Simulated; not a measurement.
# HfGe (P1): convergence with wavefunction cutoff

Aim: find how far wavefunction cutoff must go before the results for HfGe settle, at PBE. This setting moves, with any that are tied to it; all else stays.

Everything below comes from runs of the program. Logs are shortened: lines on timing, memory, paths and dates and some standing lists are left out, and cuts for length are marked.

### 1 The cell of the first run

The typed cell holds 2 atoms: a = 3.501 Å, b = 3.501 Å, c = 3.501 Å, α = 90.00°, β = 90.00°, γ = 90.00°.

The cell was built by a generator and needn't be a form met in nature.

The cell isn't the ideal one: atoms moved at random, drawn with an rms of 0.05 Å.

### 2 With wavefunction cutoff 400 eV

File input.yaml:

```yaml
crystal:
  lattice:
    - [3.50083787, 0.0, 0.0]
    - [0.0, 3.50083787, 0.0]
    - [0.0, 0.0, 3.50083787]
  atoms:
    - { symbol: Hf, position: [-0.010057, -0.012604, -0.000721] }
    - { symbol: Ge, position: [0.511419, 0.509829, 0.495902] }
hamiltonian:
  xc: pbe
  pseudopotentials: { kind: nc }
kpoints:
  mp_grid: { grid: [6, 6, 6] }
scf:
  occupations: { method: fermi_dirac, width: 0.1 }
output:
  forces: true
  stress: true
  eigenvalues: true
basis:
  ecutwfc: "400 eV"
```

Potentials or basis: NC.

The run is started by

```sh
dft run input.yaml --threads 2 --pin off --max-ram 5632MiB --backend cpu --events-out ev --progress --plain --runs-dir out
```

It took 10 s on 2 threads of Arm Neoverse V2, shared host; peak memory 0.3 GiB.

Results:

```
Free energy            : -9191.7868 eV
Pressure               : -105.4 GPa
Band gap on the k mesh : none (metal or under the smearing width)
```

### 3 With wavefunction cutoff 500 eV

input.yaml: that of step 2 with these lines changed.

```diff
@@ -20,2 +20,2 @@
 basis:
-  ecutwfc: "400 eV"
+  ecutwfc: "500 eV"
```

Potentials or basis: NC.

The run is started by

```sh
dft run input.yaml --threads 2 --pin off --max-ram 5632MiB --backend cpu --events-out ev --progress --plain --runs-dir out
```

It took 11 s on 2 threads of Arm Neoverse V2, shared host; peak memory 0.32 GiB.

Results:

```yaml
Free_energy: -9464.4253 eV
Pressure: -30.5 GPa
Largest_force: 0.834 eV/Å
Band_gap_on_the_k_mesh: none (metal or under the smearing width)
```

### 4 With wavefunction cutoff 600 eV

input.yaml: that of step 3 with these lines changed.

```diff
@@ -20,2 +20,2 @@
 basis:
-  ecutwfc: "500 eV"
+  ecutwfc: "600 eV"
```

The run is started by

```sh
dft run input.yaml --threads 2 --pin off --max-ram 5632MiB --backend cpu --events-out ev --progress --plain --runs-dir out
```

It took 8.8 s on 2 threads of Arm Neoverse V2, shared host; peak memory 0.35 GiB.

Results:

```
Free energy            : -9600.8323 eV
Pressure               : -16.1 GPa
Largest force          : 0.013 eV/Å
Band gap on the k mesh : none (metal or under the smearing width)
```

### 5 With wavefunction cutoff 700 eV

input.yaml: that of step 4 with these lines changed.

```diff
@@ -20,2 +20,2 @@
 basis:
-  ecutwfc: "600 eV"
+  ecutwfc: "700 eV"
```

The run is started by

```sh
dft run input.yaml --threads 2 --pin off --max-ram 5632MiB --backend cpu --events-out ev --progress --plain --runs-dir out
```

Wall time 11 s (2 threads of Arm Neoverse V2, shared host); peak memory 0.39 GiB.

What came out:

| Quantity | Value |
| --- | --- |
| Free energy | -9653.9649 eV |
| Pressure | -14.1 GPa |
| Largest force | 0.126 eV/Å |
| Band gap on the k mesh | none (metal or under the smearing width) |

### 6 With wavefunction cutoff 850 eV

input.yaml: that of step 5 with these lines changed.

```diff
@@ -20,2 +20,2 @@
 basis:
-  ecutwfc: "700 eV"
+  ecutwfc: "850 eV"
```

Potentials or basis: NC.

The run is started by

```sh
dft run input.yaml --threads 2 --pin off --max-ram 5632MiB --backend cpu --events-out ev --progress --plain --runs-dir out
```

Run time: 15 s. Hardware: 2 threads of Arm Neoverse V2, shared host; peak memory 0.44 GiB.

It converged, with:

```yaml
Free_energy: -9669.9851 eV
Pressure: -11.4 GPa
Largest_force: 0.187 eV/Å
Band_gap_on_the_k_mesh: none (metal or under the smearing width)
```

### 7 With wavefunction cutoff 1000 eV

input.yaml: that of step 6 with these lines changed.

```diff
@@ -20,2 +20,2 @@
 basis:
-  ecutwfc: "850 eV"
+  ecutwfc: "1000 eV"
```

The run is started by

```sh
dft run input.yaml --threads 2 --pin off --max-ram 5632MiB --backend cpu --events-out ev --progress --plain --runs-dir out
```

It took 19 s on 2 threads of Arm Neoverse V2, shared host; peak memory 0.44 GiB.

The run converged. Its results:

* Free energy: -9670.7783 eV
* Pressure: -11.3 GPa
* Largest force: 0.184 eV/Å
* Band gap on the k mesh: none (metal or under the smearing width)

### 8 With wavefunction cutoff 1200 eV

input.yaml: that of step 7 with these lines changed.

```diff
@@ -20,2 +20,2 @@
 basis:
-  ecutwfc: "1000 eV"
+  ecutwfc: "1200 eV"
```

The run is started by

```sh
dft run input.yaml --threads 2 --pin off --max-ram 5632MiB --backend cpu --events-out ev --progress --plain --runs-dir out
```

Run time: 22 s. Hardware: 2 threads of Arm Neoverse V2, shared host; peak memory 0.51 GiB.

The run converged. Its results:

* Free energy: -9670.7837 eV
* Pressure: -11.3 GPa
* Largest force: 0.184 eV/Å
* Band gap on the k mesh: none (metal or under the smearing width)

### 9 With wavefunction cutoff 1400 eV

input.yaml: that of step 8 with these lines changed.

```diff
@@ -20,2 +20,2 @@
 basis:
-  ecutwfc: "1200 eV"
+  ecutwfc: "1400 eV"
```

Potentials or basis: NC.

The run is started by

```sh
dft run input.yaml --threads 2 --pin off --max-ram 5632MiB --backend cpu --events-out ev --progress --plain --runs-dir out
```

Wall time 26 s (2 threads of Arm Neoverse V2, shared host); peak memory 0.61 GiB.

The run converged. Its results:

| Quantity | Value |
| --- | --- |
| Free energy | -9670.7845 eV |
| Pressure | -11.3 GPa |
| Largest force | 0.184 eV/Å |
| Band gap on the k mesh | none (metal or under the smearing width) |

### 10 With wavefunction cutoff 1700 eV

input.yaml: that of step 9 with these lines changed.

```diff
@@ -20,2 +20,2 @@
 basis:
-  ecutwfc: "1400 eV"
+  ecutwfc: "1700 eV"
```

Potentials or basis: NC.

The run is started by

```sh
dft run input.yaml --threads 2 --pin off --max-ram 5632MiB --backend cpu --events-out ev --progress --plain --runs-dir out
```

The log of the run:

```text
Warning: RAYON_NUM_THREADS=2 ignored (pool sized by the plan → 2); use --threads N
Engine: dft, aarch64-unknown-linux-gnu
Pseudopotentials: kind: nc
Pseudopotential: Hf, nc, valence charge 26, recommended cutoff 1143 eV (normal), Hf.nc.paw
Pseudopotential: Ge, nc, valence charge 14, recommended cutoff 1061.244064 eV (normal), Ge.nc.paw
Functional definition: PBE
  parameter kappa = 0.804
  parameter beta = 0.06672455060314922
  exchange = pbe_x(kappa = kappa, mu = beta*pi^2/3)
  correlation = pbe_c(beta = beta)
Crystal: 2 atoms, lattice volume = 42.906 Å³
Basis set: ecut = 1700 eV, 6859 PW (Γ), exchange–correlation on 96×96×96 points (8 copies of the dense FFT grid, shifted against one another)
Bands: 24, of which v1, the nominal top of the filled ones, is band 20 counted from 1 (19 counted from 0)
Symmetry: 1 space group operations
Space group: P1 (ITA 1), of the structure as read, at distance tolerance 3.5e-5 Å
k-points: 112 of 216 (time reversal used)
Non-local potential: Hf, projectors of the file, l = 0: 2, l = 1: 2, l = 2: 2, l = 3: 2
Non-local potential: Ge, projectors of the file, l = 0: 2, l = 1: 2, l = 2: 2
Initial density: superposition of atomic densities (chi_scale 0.1, normalization cell, long waves kept (reshape's long-wave potential 0.00 eV rms))
Initial wavefunctions: pseudopotential atomic-orbital guess
Functional: x = pbe(κ = 0.804, μ = 0.2195149727645171), c = pbe(β = 0.06672455060314922)
SCF iter   1: F=—  HF=-9671.723190 eV  |F-HF|=—  |Δ(HF+E_count)|=         —  Δρ=6.47e-2  dr2=2.68e0  ethr=3.10e-3  ⟨swp⟩=5.5  Hψ=10369  notcnv=0
preconditioner: auto → Kerker (q_TF=auto, 2.697 Å⁻¹)  [metal: Δε(μ)=0.013 eV  Ē_g=18.528 eV  σ=0.100 eV  W_gap=0.03  n_scr=18 (ndim 8)  ℏωp=34.9 eV  f_vac=0.000  D(μ)=2.18/eV (n_scr^D=18)]
SCF iter   2: F=—  HF=-9671.030400 eV  |F-HF|=—  |Δ(HF+E_count)|=   6.93e-1  Δρ=3.22e-2  dr2=7.20e-1  ethr=3.10e-3  ⟨swp⟩=3.5  Hψ=5165  notcnv=0
SCF iter   3: F=—  HF=-9670.788592 eV  |F-HF|=—  |Δ(HF+E_count)|=   2.42e-1  Δρ=6.58e-3  dr2=1.26e-2  ethr=1.80e-3  ⟨swp⟩=3.0  Hψ=5167  notcnv=0
SCF iter   4: F=—  HF=-9670.785162 eV  |F-HF|=—  |Δ(HF+E_count)|=   3.43e-3  Δρ=1.50e-3  dr2=9.05e-4  ethr=3.15e-5  ⟨swp⟩=2.0  Hψ=5507  notcnv=0
SCF iter   5: F=—  HF=-9670.784942 eV  |F-HF|=—  |Δ(HF+E_count)|=   2.20e-4  Δρ=4.36e-4  dr2=5.50e-5  ethr=2.26e-6  ⟨swp⟩=2.0  Hψ=4736  notcnv=0
SCF iter   6: F=—  HF=-9670.785262 eV  |F-HF|=—  |Δ(HF+E_count)|=   3.20e-4  Δρ=2.80e-4  dr2=1.93e-5  ethr=1.38e-7  ⟨swp⟩=2.0  Hψ=5011  notcnv=0
SCF iter   7: F=—  HF=-9670.785259 eV  |F-HF|=—  |Δ(HF+E_count)|=   3.45e-6  Δρ=5.59e-5  dr2=1.42e-6  ethr=4.82e-8  ⟨swp⟩=2.0  Hψ=4368  notcnv=0
SCF iter   8: F=-9670.785259 eV  HF=-9670.785259 eV  |F-HF|=4.37e-9  |Δ(HF+E_count)|=   1.81e-7  Δρ=1.14e-5  dr2=3.59e-8  ethr=2.50e-10  ⟨swp⟩=5.2  Hψ=15060  notcnv=0
SCF 1 converged in 8 iterations: F = -9670.785259 eV  dr2 = 3.59e-8
SCF converged after 8 iterations
Free energy (F): -9670.785259 eV
Harris-Foulkes:  -9670.785259 eV  (|F-HF|=4.37e-9)
Internal energy: -9670.694537 eV  (E = F + TS)
E sigma→0 (E₀):  -9670.739898 eV
Entropy (-TS):   -0.090722 eV (-45.361 meV/atom)
Fermi energy:    16.201604 eV
--- Per-component energies (eV) ---
  E_band       = -111.423301
  E_kinetic    = 5610.761880
  E_local      = -7925.746041  (includes V_loc(G=0)·N_el)
  E_nonlocal   = -2221.317905
  E_hartree    = 2768.010188
  E_xc         = -1616.520945
  E_vxc        = -1111.137768  (∫ρ·V_xc dr)
  E_ewald      = -6285.881714
  E_smearing   = -0.090722  (= −TS)
  E_closure    = -0.000000  (closes the sum)
  Σ components = -9670.785259   (vs F -9670.785259, Δ=0.00e0)
--- Forces (eV/Å), atoms counted from 1 ---
  atom   1  Hf     0.12650046     0.13190162    -0.02028026
  atom   2  Ge    -0.12654623    -0.13194934     0.02028827
  max |Σ_I F_I| component: 4.77e-5 eV/Å
--- Stress (GPa, compression-positive) ---
      -11.425741       0.027401      -0.003942
        0.027401     -11.459450      -0.004137
       -0.003942      -0.004137     -11.052079
  P = ⅓ Tr σ = -11.3124 GPa (-113.124 kbar)
--- Band table (eV; the first three rows and the last of 112) ---
  k-point 0: bands = ["-46.3342", "-14.8551", "-14.8538", "-14.8526", "-8.0700", "-8.0686", "-8.0641", "-8.0636", "-8.0633", "3.6891", "3.6997", "3.7007", "3.7011", "3.7215", "3.7219", "3.7224", "5.4111", "14.9363", "14.9566", "17.7134", "17.7440", "17.8050", "19.2578", "19.2769"]
  k-point 1: bands = ["-46.3329", "-14.8954", "-14.8517", "-14.8493", "-8.0697", "-8.0646", "-8.0640", "-8.0639", "-8.0625", "3.6884", "3.6998", "3.7013", "3.7023", "3.7165", "3.7233", "3.7243", "5.7731", "14.0167", "15.1050", "16.9555", "17.0032", "17.2082", "19.3080", "20.2878"]
  k-point 2: bands = ["-46.3304", "-14.9773", "-14.8451", "-14.8427", "-8.0691", "-8.0656", "-8.0654", "-8.0636", "-8.0514", "3.6871", "3.6973", "3.7040", "3.7051", "3.7060", "3.7274", "3.7287", "6.7531", "11.7133", "15.4952", "16.0952", "16.1395", "18.6792", "19.4467", "21.9019"]
  k-point 111: bands = ["-46.3193", "-14.9797", "-14.9786", "-14.9772", "-8.0708", "-8.0700", "-8.0700", "-8.0356", "-8.0340", "3.6648", "3.7117", "3.7126", "3.7131", "3.7145", "3.7149", "3.7158", "10.1333", "12.3855", "12.3918", "12.4348", "19.2994", "19.3100", "19.3316", "20.8992"]
```

Run time: 31 s. Hardware: 2 threads of Arm Neoverse V2, shared host; peak memory 0.74 GiB.

Results:

```
Free energy            : -9670.7853 eV
Pressure               : -11.3 GPa
Largest force          : 0.184 eV/Å
Band gap on the k mesh : none (metal or under the smearing width)
```

### 11 Result

```
wavefunction cutoff  energy less the tightest run, at zero smearing (meV/atom)  pressure (GPa)  largest force (eV/Å)  SCF cycles  CPU time (s)  peak memory (GiB)
             400 eV                                                  239507.64         -105.39                     -          19            20                0.3
             500 eV                                                  103182.07          -30.53                 0.834          14            22               0.32
             600 eV                                                   34977.22          -16.14                 0.013           9            17               0.35
             700 eV                                                    8410.35          -14.06                 0.126           9            22               0.39
             850 eV                                                     400.07          -11.43                 0.187           8            31               0.44
            1000 eV                                                       3.50          -11.32                 0.184           8            37               0.44
            1200 eV                                                       0.80          -11.31                 0.184           8            44               0.51
            1400 eV                                                       0.38          -11.31                 0.184           8            52               0.61
            1700 eV                                                       0.00          -11.31                 0.184           8            61               0.74
```

Against the tightest run, the energy stays within 1 meV/atom from 1200 eV on; the pressure stays within 0.1 GPa from 1000 eV on; the largest force stays within 0.005 eV/Å from 850 eV on. The tightest run that finished is the yardstick and may itself not be fully converged.
